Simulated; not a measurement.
The elements of this relaxed trial crystal are hidden behind letters.

```
lattice vectors (Å)
   4.4282    0.0000    0.0000
  -2.2141    3.8350    0.0000
   0.0000    0.0000    3.5801
fractional positions
X 0.0000 0.0000 0.0000
Z 0.3333 0.6667 0.5000
Z 0.6667 0.3333 0.5000
```

All numbers below come from DFT PBE, scalar-relativistic, plane waves, PAW, and for the lanthanide a 4f-in-core norm-conserving potential. The final run on the 3-atom cell used 690 eV, a Γ-centred 12×12×10 mesh, 0.10 eV smearing and no spin polarisation.

| Item | Value |
| --- | --- |
| Space group | P6/mmm (No. 191) |
| Conventional cell | a = 4.428 Å, c = 3.580 Å |
| Volume per atom | 20.27 Å³ |
| Density | 15.27 g/cm³ |
| Energy over the elements | −0.97 eV/atom |
| Gap on the 12×12×10 mesh of the 3-atom cell | 0 eV (a metal) |

Energies are uncorrected and count from the elements' standard states at the same level.

Question: X is a lanthanide and Z is a d-block element of period 6. Which elements are they?

Answer: X = Tm, Z = Pt, so the formula is TmPt2. Density times volume gives a mean mass of 15.27 × 20.27/1.6605 = 186.4 u per atom, and this set has 186.4 u. Tm has 12 Pt at 3.12 Å and 2 Tm at 3.58 Å; Pt is surrounded by 3 Pt at 2.56 Å and 6 Tm at 3.12 Å. Other sets within the hints have nearly the same mass, so mass alone doesn't settle it; this one was computed.

These runs have no spin–orbit coupling, which can matter for Pt. A structure relaxed within its symmetry needn't be a true minimum. Another cell of the same search, in Fd-3m, lies 152 meV/atom lower, so this cell isn't the stable form at this level.

The lanthanide is trivalent by construction, without f bands, f moments or other valences. The reference runs of the other elements, and any phases without the lanthanide, used 420 eV, which shifts energies against them by under 10 meV/atom. The lanthanide's reference is the lowest of its hcp, dhcp and fcc cells.

Time and hardware: 3 of the runs behind this (PBE cell relaxation; inputs of 3 to 6 atoms) needed 16 s to 2.2 min of wall time each, on one thread of Arm Neoverse V2. Launch command: `dft run input.yaml --threads 1 --pin off --max-ram 2816MiB --backend cpu --events-out ev --progress --plain --runs-dir out`. The hosts were shared, and the program was a development build.
